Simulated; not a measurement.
# AlPt3: the cost of one run

Computed with an electronic-structure code (DFT PBE, scalar-relativistic, plane waves, PAW, unless a step's input says otherwise).

1 further run of the same task is left out (it didn't finish).

## (1) The structure to begin with

The structure is tetragonal, space group P4/mbm (No. 127). The conventional cell has a = 5.534 Å, b = 5.534 Å, c = 3.942 Å, α = 90.00°, β = 90.00°, γ = 90.00°. Around Al (site symmetry mmm) lie 12 Pt at 2.71 to 2.85 Å. Around Pt (site symmetry m2m) lie 4 Al at 2.71 to 2.85 Å and 8 Pt at 2.77 to 2.78 Å. Pt (site symmetry 4/m) has 4 Al at 2.77 Å and 8 Pt at 2.78 Å as nearest neighbours.

As a file:

```cif
data_structure
_symmetry_space_group_name_H-M 'P 1'
_symmetry_Int_Tables_number 1
_cell_length_a 5.5344
_cell_length_b 5.5344
_cell_length_c 3.9418
_cell_angle_alpha 90.000
_cell_angle_beta 90.000
_cell_angle_gamma 90.000
_cell_volume 120.74
loop_
_atom_site_label
_atom_site_type_symbol
_atom_site_fract_x
_atom_site_fract_y
_atom_site_fract_z
_atom_site_occupancy
Al1 Al 0.00000 0.50000 0.50000 1
Al2 Al 0.50000 0.00000 0.50000 1
Pt1 Pt 0.76309 0.26309 0.00000 1
Pt2 Pt 0.23691 0.73691 0.00000 1
Pt3 Pt 0.26309 0.23691 0.00000 1
Pt4 Pt 0.73691 0.76309 0.00000 1
Pt5 Pt 0.50000 0.50000 0.50000 1
Pt6 Pt 0.00000 0.00000 0.50000 1
```

The start is a polymorph listed in a database, not an invented cell.

## (2) A first look at the guess

File input.yaml:

```yaml
crystal:
  lattice:
    - [5.53443909, 0.0, 0.0]
    - [0.0, 5.53443909, 0.0]
    - [0.0, 0.0, 3.94175291]
  atoms:
    - { symbol: Al, position: [0.0, 0.5, 0.5] }
    - { symbol: Al, position: [0.5, 0.0, 0.5] }
    - { symbol: Pt, position: [0.76308601, 0.26308601, 0.0] }
    - { symbol: Pt, position: [0.23691399, 0.73691399, 0.0] }
    - { symbol: Pt, position: [0.26308601, 0.23691399, 0.0] }
    - { symbol: Pt, position: [0.73691399, 0.76308601, 0.0] }
    - { symbol: Pt, position: [0.5, 0.5, 0.5] }
    - { symbol: Pt, position: [0.0, 0.0, 0.5] }
basis:
  ecutwfc: 420
kpoints:
  mp_grid: { grid: [4, 4, 4] }
hamiltonian:
  xc: pbe
scf:
  occupations: { method: gaussian, width: 0.1 }
  lower_state_search: "off"
output:
  forces: true
  stress: true
  eigenvalues: true
```

Command:

```sh
$ dft run input.yaml --threads 1 --pin off --max-ram 2560MiB --backend cpu --events-out ev --progress --plain --runs-dir out
```

What time and memory should one allow on 1 thread of Arm Neoverse V2, shared host?

About 7.2 s, with a peak of 0.41 GiB.
